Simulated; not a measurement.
Structure relaxation of CdMoO4

Method: DFT PBE, scalar-relativistic, plane waves, PAW. Cutoff 420 eV, Γ-centred k mesh, Gaussian smearing, collinear spin, first started from parallel moments.

The start puts CdMoO4 on the sites of a reported MgInCu4 cell (F-43m, No. 216), with Cd in place of Mg, Mo in place of In, O in place of Cu, at a guessed volume.

```
CELL_PARAMETERS angstrom
0.00000 3.30779 3.30779
3.30779 0.00000 3.30779
3.30779 3.30779 0.00000
ATOMIC_POSITIONS crystal
Cd 0.00000 0.00000 0.00000
Mo 0.75000 0.75000 0.75000
O 0.37500 0.87500 0.37500
O 0.37500 0.37500 0.87500
O 0.37500 0.37500 0.37500
O 0.87500 0.37500 0.37500
```

Cell and atoms relax at zero pressure; the relaxation can't lower the symmetry of the start. After a coarse first stage the cell is made exact in the group found at 0.06 Å.

The zero of energy is the elements' standard structures at the same level (O₂ as a molecule); no fitted shifts are applied.

Which crystal results?

It keeps F-43m (No. 216). Conventional cell: a = 6.384 Å. Cd is coordinated by 12 O at 2.65 Å and 4 Mo at 2.76 Å; around Mo lie 12 O at 2.64 Å and 4 Cd at 2.76 Å; around O lie 6 O at 2.23–2.29 Å, 3 Mo at 2.64 Å and 3 Cd at 2.65 Å.

```cif
data_structure
_symmetry_space_group_name_H-M 'F-43m'
_symmetry_Int_Tables_number 216
_cell_length_a 6.3844
_cell_length_b 6.3844
_cell_length_c 6.3844
_cell_angle_alpha 90.000
_cell_angle_beta 90.000
_cell_angle_gamma 90.000
_cell_volume 260.23
loop_
_atom_site_label
_atom_site_type_symbol
_atom_site_symmetry_multiplicity
_atom_site_Wyckoff_symbol
_atom_site_fract_x
_atom_site_fract_y
_atom_site_fract_z
_atom_site_occupancy
Cd1 Cd 4 a 0.00000 0.00000 0.00000 1
Mo1 Mo 4 d 0.25000 0.25000 0.75000 1
O1 O 16 e 0.12334 0.37666 0.12334 1
```

What are its volume, energy, gap and moment?

The volume per atom is 10.84 Å³, the density is 6.95 g/cm³ and the energy over the elements is 1.08 eV/atom. The gap on the 10×10×10 mesh is 0 eV (a metal), the net moment per atom is 0.44 μB and the largest site moment is 1.41 μB.

The final run used a 10×10×10 mesh on its 6-atom cell and 0.10 eV smearing. The k mesh leaves about 4 meV/atom of noise in metals. A structure relaxed within its symmetry needn't be a true minimum.

Cost: 4 runs of about 1.8 core-minutes in all, on Intel Xeon Platinum 8488C (Sapphire Rapids) (shared hosts).